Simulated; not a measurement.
Level of theory: DFT PBE, scalar-relativistic, plane waves, PAW. Settings: cutoff 420 eV, Γ-centred meshes spaced at most about 0.3 Å⁻¹, and about 0.25 Å⁻¹ or finer for metals (2π included), Gaussian smearing. No spin polarisation.

Temperature and zero-point effects are left out.

Question: Which of these relaxed structures of MgGaC₄N₄ is the lowest in energy?
1.

```cif
data_structure
_symmetry_space_group_name_H-M 'P-43m'
_symmetry_Int_Tables_number 215
_cell_length_a 6.0435
_cell_length_b 6.0435
_cell_length_c 6.0435
_cell_angle_alpha 90.000
_cell_angle_beta 90.000
_cell_angle_gamma 90.000
_cell_volume 220.74
loop_
_atom_site_label
_atom_site_type_symbol
_atom_site_symmetry_multiplicity
_atom_site_Wyckoff_symbol
_atom_site_fract_x
_atom_site_fract_y
_atom_site_fract_z
_atom_site_occupancy
Mg1 Mg 1 a 0.00000 0.00000 0.00000 1
Ga1 Ga 1 b 0.50000 0.50000 0.50000 1
C1 C 4 e 0.20720 0.20720 0.20720 1
N1 N 4 e 0.31976 0.31976 0.31976 1
```

2.

```cif
data_structure
_symmetry_space_group_name_H-M 'P-43m'
_symmetry_Int_Tables_number 215
_cell_length_a 5.9873
_cell_length_b 5.9873
_cell_length_c 5.9873
_cell_angle_alpha 90.000
_cell_angle_beta 90.000
_cell_angle_gamma 90.000
_cell_volume 214.63
loop_
_atom_site_label
_atom_site_type_symbol
_atom_site_symmetry_multiplicity
_atom_site_Wyckoff_symbol
_atom_site_fract_x
_atom_site_fract_y
_atom_site_fract_z
_atom_site_occupancy
Mg1 Mg 1 b 0.50000 0.50000 0.50000 1
Ga1 Ga 1 a 0.00000 0.00000 0.00000 1
C1 C 4 e 0.19002 0.19002 0.19002 1
N1 N 4 e 0.30306 0.30306 0.30306 1
```

3.

```cif
data_structure
_symmetry_space_group_name_H-M 'Cmmm'
_symmetry_Int_Tables_number 65
_cell_length_a 7.4194
_cell_length_b 8.0631
_cell_length_c 7.4884
_cell_angle_alpha 90.000
_cell_angle_beta 90.000
_cell_angle_gamma 90.000
_cell_volume 447.98
loop_
_atom_site_label
_atom_site_type_symbol
_atom_site_symmetry_multiplicity
_atom_site_Wyckoff_symbol
_atom_site_fract_x
_atom_site_fract_y
_atom_site_fract_z
_atom_site_occupancy
Mg1 Mg 2 c 0.50000 0.00000 0.50000 1
Ga1 Ga 2 a 0.00000 0.00000 0.00000 1
C1 C 8 o 0.80706 0.00000 0.80765 1
N1 N 8 o 0.69737 0.00000 0.69547 1
```

Answer: 2. The next of these, cell 3, lies 83 meV/atom higher. Forms: cell 2 P-43m; cell 3 Cmmm; cell 1 P-43m. All come from invented guesses. Even the lowest of the cells shown lies +0.23 eV/atom against the elements.

Weakly bound directions are ill-defined at this level, which has no dispersion term (Cmmm), and this can change margins and order among such cells. In P-43m at 21.5 Å³/atom, Cmmm, P-43m at 22.1 Å³/atom an odd number of electrons in the primitive cell allows no gap without spin; a larger cell or a magnetic state could open one. Cells relaxed within their symmetry can be saddle points. Some candidate types were left out of the draw beforehand, so a known form may be missing.
